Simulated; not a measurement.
A run of the program is set up as follows.

input.yaml

```yaml
crystal:
  lattice:
    - [0.0, 2.43485544, 2.43485544]
    - [2.43485544, 0.0, 2.43485544]
    - [2.43485544, 2.43485544, 0.0]
  atoms:
    - { symbol: Rh, position: [0.5, 0.5, 0.5] }
    - { symbol: Pt, position: [0.0, 0.0, 0.0] }
hamiltonian:
  xc: blyp
  pseudopotentials: { kind: paw }
  dispersion: d4
kpoints:
  mp_grid: { grid: [9, 9, 9] }
scf:
  occupations: { method: fermi_dirac, width: 0.05 }
output:
  forces: true
  stress: true
  eigenvalues: true
  write_density: true
  write_potential: true
  elf: true
  volumetric_format: npy
relax:
  f_tol: 0.01
  max_steps: 40
  cell: { stress_tol: 0.05 }
```

Potentials or basis: built-in PAW.

Launch:

```bash
$ dft run input.yaml --threads 2 --pin off --max-ram 5632MiB --backend cpu --events-out ev --progress --plain --runs-dir out
```

Question: What does it give for the relaxed volume?

Answer: 17.12 Å³/atom.

Question: Estimate the relaxed cell.

Answer: a = 3.645 Å, b = 3.645 Å, c = 3.645 Å, α = 60.00°, β = 60.00°, γ = 60.00°.

Question: Predict the space group after relaxing (to 0.05 Å).

Answer: Fm-3m (No. 225).

Final structure:
```
Rh Pt
1.0
     0.00000    2.57723    2.57723
     2.57723    0.00000    2.57723
     2.57723    2.57723    0.00000
Rh Pt
1 1
Direct
  0.50000 0.50000 0.50000
  0.00000 0.00000 0.00000
```

Caveat: the volume moved by over 15 %; pairwise dispersion overbinds metals, which lowers pressure and volume; the PAW data sets come from PBE, with cores solved anew for the run's functional, which leaves a small shift of forces and pressure. The run has no spin-orbit coupling, so splittings on Pt are missing.

The BLYP+D4 cell relaxation behind this (2 atoms in its input) needed 4.9 s of wall time on 2 threads of Intel Xeon 6975P-C (Granite Rapids), with a peak memory of 0.36 GiB. The host was shared, so the time is rough. The program was a development build.
